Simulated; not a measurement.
Li2O built on the antifluorite prototype was relaxed with r2SCAN, strained in 3 ways (changes of length per length), its atoms relaxed again with r2SCAN, and run with r2SCAN. No spin polarisation and no zero-point or thermal motion.

Isotropic -4.31 % on every length. Input:
```yaml
crystal:
  lattice:
    - [0.0, 2.1878259667, 2.1878259667]
    - [2.1878259667, 0.0, 2.1878259667]
    - [2.1878259667, 2.1878259667, 0.0]
  atoms:
    - { symbol: O, position: [0.0, 0.0, 0.0] }
    - { symbol: Li, position: [0.25, 0.25, 0.25] }
    - { symbol: Li, position: [0.75, 0.75, 0.75] }
kpoints:
  mp_grid: { grid: [10, 10, 10] }
  band_path:
    path:
      - [0.0, 0.0, 0.0]
      - [0.5, 0.0, 0.5]
      - [0.625, 0.25, 0.625]
      - [0.375, 0.375, 0.75]
      - [0.5, 0.5, 0.5]
      - [0.5, 0.25, 0.75]
    npoints: 1
hamiltonian:
  xc: r2scan
scf:
  occupations: { method: fixed }
  n_extra_bands: 4
output:
  forces: true
  stress: true
  eigenvalues: true
```

Main results, then levels in eV from the Fermi energy at the points of the path (names of the unstrained zone, bands numbered from 0):
```
Crystal: 3 atoms, lattice volume = 20.944 Å³
Basis set: ecut = 500 eV, 531 PW (Γ)
Symmetry: 48 space group operations
Space group: Fm-3m (ITA 225)
k-points: 47 of 1000
Free energy (F): -982.073265 eV
Fermi energy:    3.726854 eV
--- Stress (GPa, compression-positive) ---
       14.908773       0.000000       0.000000
        0.000000      14.908773       0.000000
        0.000000       0.000000      14.908773
  P = ⅓ Tr σ = 14.9088 GPa (149.088 kbar)
```
```tsv
point	band_2	band_3	band_4	band_5	band_6	band_7	band_8
Γ	-16.667	0.000	0.000	0.000	7.323	14.036	14.036
X	-16.419	-1.746	-1.669	-1.669	6.043	16.378	16.378
U	-16.408	-2.366	-1.686	-1.312	7.871	14.315	15.885
K	-16.408	-2.366	-1.686	-1.312	7.871	14.315	15.885
L	-16.449	-3.169	-0.537	-0.537	11.249	12.525	13.996
W	-16.400	-2.179	-1.698	-1.698	8.555	12.737	17.313
```

The r2SCAN gap is indirect, 6.04 eV (Γ to X), below the direct gap of 7.32 eV at Γ. At this geometry r2SCAN finds +14.91 GPa, compression counted positive: its own equilibrium volume is larger.

Epitaxial +4.86 % in the xy plane, free normal strain -0.74 %. These blocks change:
```yaml
crystal:
  lattice:
    - [0.0, 2.3974859533, 2.2694857248]
    - [2.3974859533, 0.0, 2.2694857248]
    - [2.3974859533, 2.3974859533, 0.0]
  atoms:
    - { symbol: O, position: [0.0, 0.0, 0.0] }
    - { symbol: Li, position: [0.25, 0.25, 0.25] }
    - { symbol: Li, position: [0.75, 0.75, 0.75] }
```

```
Crystal: 3 atoms, lattice volume = 26.090 Å³
Basis set: ecut = 500 eV, 653 PW (Γ)
Symmetry: 16 space group operations
Space group: I4/mmm (ITA 139)
k-points: 102 of 1000
Free energy (F): -982.120792 eV
Fermi energy:    2.261923 eV
--- Stress (GPa, compression-positive) ---
       -9.657421       0.000000       0.000000
        0.000000      -9.657421       0.000000
        0.000000       0.000000       0.000824
  P = ⅓ Tr σ = -6.4380 GPa (-64.380 kbar)
```
```tsv
point	band_2	band_3	band_4	band_5	band_6	band_7	band_8
Γ	-16.409	-0.144	-0.144	0.000	5.442	12.275	12.812
X	-16.172	-1.723	-1.287	-1.267	5.528	13.532	14.694
U	-16.158	-1.932	-1.617	-1.007	7.084	11.889	14.040
K	-16.114	-2.010	-1.458	-1.270	6.835	11.805	13.580
L	-16.195	-2.715	-0.635	-0.379	9.585	9.983	12.255
W	-16.126	-1.753	-1.636	-1.414	7.495	10.566	14.219
```

With r2SCAN the valence top lies at Γ and the conduction bottom at k = (-1/2, -1/2, 0), 5.40 eV higher; the smallest vertical gap, at Γ, is 5.44 eV. The mean pressure at these positions is -6.44 GPa, compression counted positive.

Problem. Uniaxial -2.78 % along x, other directions held gives these blocks instead:
```yaml
crystal:
  lattice:
    - [0.0, 2.2863684468, 2.2863684468]
    - [2.2228074039, 0.0, 2.2863684468]
    - [2.2228074039, 2.2863684468, 0.0]
  atoms:
    - { symbol: O, position: [0.0, 0.0, 0.0] }
    - { symbol: Li, position: [0.25, 0.25, 0.25] }
    - { symbol: Li, position: [0.75, 0.75, 0.75] }
```
What comes out?

Solution.
```
Crystal: 3 atoms, lattice volume = 23.239 Å³
Basis set: ecut = 500 eV, 585 PW (Γ)
Symmetry: 16 space group operations
Space group: I4/mmm (ITA 139)
k-points: 102 of 1000
Free energy (F): -982.183953 eV
Fermi energy:    2.992503 eV
--- Stress (GPa, compression-positive) ---
        6.317767       0.000000       0.000000
        0.000000       0.731255       0.000000
        0.000000       0.000000       0.731255
  P = ⅓ Tr σ = 2.5934 GPa (25.934 kbar)
```
```tsv
point	band_2	band_3	band_4	band_5	band_6	band_7	band_8
Γ	-16.556	-0.085	-0.085	0.000	6.375	13.167	13.448
X	-16.305	-1.752	-1.477	-1.469	5.803	14.933	15.600
U	-16.292	-2.156	-1.667	-1.159	7.496	13.135	14.968
K	-16.292	-2.156	-1.667	-1.159	7.496	13.135	14.968
L	-16.331	-2.955	-0.606	-0.453	10.426	11.257	13.126
W	-16.289	-1.958	-1.611	-1.611	8.189	12.130	15.670
```
With r2SCAN the valence top lies at Γ and the conduction bottom at X (0, -1/2, -1/2), 5.71 eV higher; the smallest vertical gap, at Γ, is 6.37 eV. With the atoms held, the mean pressure is +2.59 GPa (compression positive).

Timing: 3 timed runs behind this (r2SCAN single point; inputs of 3 atoms) took 0.96 to 1.6 s of wall time each, on 4 threads (processor not recorded). The program was a development build.
